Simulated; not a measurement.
An ordered 8-atom cell of AlBSb2 on the zincblende lattice, 8 atoms and 72 valence electrons in a cell of about 189 Å³, was run 6 times, each time on 4 threads of Arm Neoverse V2, with other jobs on the host.

| run | k mesh | irreducible k | cutoff (eV) | plane waves | bands | SCF iterations | wall time | peak host memory (GiB) |
| --- | --- | --- | --- | --- | --- | --- | --- | --- |
| relaxation, PBE | 8×8×8 | 65 | 420 | 3771 | 44 | 68 | 84 s | 0.76 |
| relaxation, r2SCAN | 6×6×6 | 32 | 500 | 4831 | 44 | 45 | ? | ? |
| bands, PBE | 8×8×8 | 65 | 420 | 3717 | 42 | 9 | ? | ? |
| single point, r2SCAN | 8×8×8 | 65 | 500 | 4831 | 42 | 7 | 30 s | 1.1 |
| single point, HSE06 | 4×4×4 | 13 | 420 | 3717 | 42 | 29 | ? | ? |
| single point, PBE+SOC | 8×8×8 | 65 | 420 | 3717 | 84 | 10 | 2.1 min | 2.5 |

(1) What time and memory did the runs marked ? need?

Answers

(1)
```csv
run,wall time,peak host memory (GiB)
"single point, HSE06",3.4 min,3.6
"relaxation, r2SCAN",70 s,0.96
"bands, PBE",20 s,0.7
```

Only the levels marked +SOC include spin-orbit coupling.

Small gaps with spin-orbit coupling can be splittings of inverted bands, not the fundamental gap; semilocal functionals often invert bands that the real crystal keeps in order.
